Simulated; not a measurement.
All numbers below come from DFT PBE, scalar-relativistic, plane waves, PAW. Several structures of HfSn₃O₈ were relaxed, and the powder pattern of one of them was computed from 10° to 70° in 2θ (λ = 1.5406 Å; lines under 1 % are left out).

Cu Kα1 powder pattern (kinematic, no thermal factors).
2θ (°) (relative intensity): 11.77 (4), 16.68 (2), 16.75 (2), 23.62 (50), 23.65 (100), 23.66 (51), 23.76 (1), 25.09 (2), 27.83 (2), 31.43 (1), 33.74 (11), 33.78 (22), 33.81 (11), 33.87 (40), 35.80 (37), 35.84 (37), 45.04 (23), 45.05 (23), 48.53 (9), 48.58 (18), 48.63 (9), 51.47 (12), 51.49 (12), 51.51 (12), 51.51 (12), 57.41 (5), 57.45 (5), 57.45 (8), 57.50 (5), 57.51 (6), 57.53 (17), 57.59 (8), 61.82 (13), 61.91 (13), 65.60 (14), 65.92 (2), 65.98 (4), 66.03 (2), 68.32 (6), 68.37 (6), 68.44 (6), 68.47 (6)

Problem. Which structure gives it?
A.

```
Hf Sn O
1.0
     3.63026    0.00000    0.00000
     0.00000    3.63026    0.00000
     0.00000    0.00000   10.26542
Hf Sn O
1 3 8
Direct
  0.00000 0.00000 0.50000
  0.00000 0.00000 0.00000
  0.50000 0.50000 0.25042
  0.50000 0.50000 0.74958
  0.50000 0.00000 0.12545
  0.00000 0.50000 0.37599
  0.50000 0.00000 0.62401
  0.00000 0.50000 0.87455
  0.50000 0.00000 0.37599
  0.00000 0.50000 0.62401
  0.50000 0.00000 0.87455
  0.00000 0.50000 0.12545
```

B.

```
Hf Sn O
1.0
     5.66322   -2.01068    0.00000
     5.66322    2.01068    0.00000
    -2.87429    0.00000    7.51450
Hf Sn O
1 3 8
Direct
  0.12013 0.12013 0.06151
  0.37628 0.37628 0.43828
  0.37028 0.37028 0.93759
  0.12660 0.12660 0.56251
  0.56959 0.56959 0.03615
  0.17487 0.17487 0.33616
  0.17124 0.17124 0.83793
  0.57691 0.57691 0.53760
  0.32578 0.32578 0.66325
  0.91839 0.91839 0.96193
  0.92608 0.92608 0.46354
  0.32309 0.32309 0.16356
```

C.

```
Hf Sn O
1.0
    -2.56763    2.56763    5.13481
     2.56763   -2.56763    5.13481
     2.56763    2.56763   -5.13481
Hf Sn O
1 3 8
Direct
  0.00000 0.00000 0.00000
  0.75000 0.25000 0.50000
  0.50000 0.50000 0.00000
  0.25000 0.75000 0.50000
  0.37392 0.37392 0.49853
  0.12461 0.62608 0.00000
  0.87539 0.87539 0.50147
  0.62608 0.12461 0.00000
  0.62608 0.62608 0.50147
  0.37392 0.87539 0.00000
  0.12461 0.12461 0.49853
  0.87539 0.37392 0.00000
```

D.

```
Hf Sn O
1.0
     5.13489    0.00000    0.00000
     0.00000    5.13489    0.00000
     0.00000    0.00000    5.13489
Hf Sn O
1 3 8
Direct
  0.00000 0.00000 0.00000
  0.50000 0.00000 0.50000
  0.50000 0.50000 0.00000
  0.00000 0.50000 0.50000
  0.75078 0.24922 0.75078
  0.24922 0.24922 0.24922
  0.75078 0.75078 0.24922
  0.24922 0.75078 0.75078
  0.24922 0.75078 0.24922
  0.75078 0.75078 0.75078
  0.24922 0.24922 0.75078
  0.75078 0.24922 0.24922
```

Solution. B. Its strongest line, at 2θ = 23.65°, has d = λ/(2 sin θ) = 3.759 Å and is the (1 1 0) reflection of the conventional Cm cell with a = 11.326 Å, b = 4.021 Å, c = 8.045 Å, β = 110.9°. The others have their strongest lines at 30.1° (A); 30.1° (C); 30.1° (D).

The cells needn't be stable.
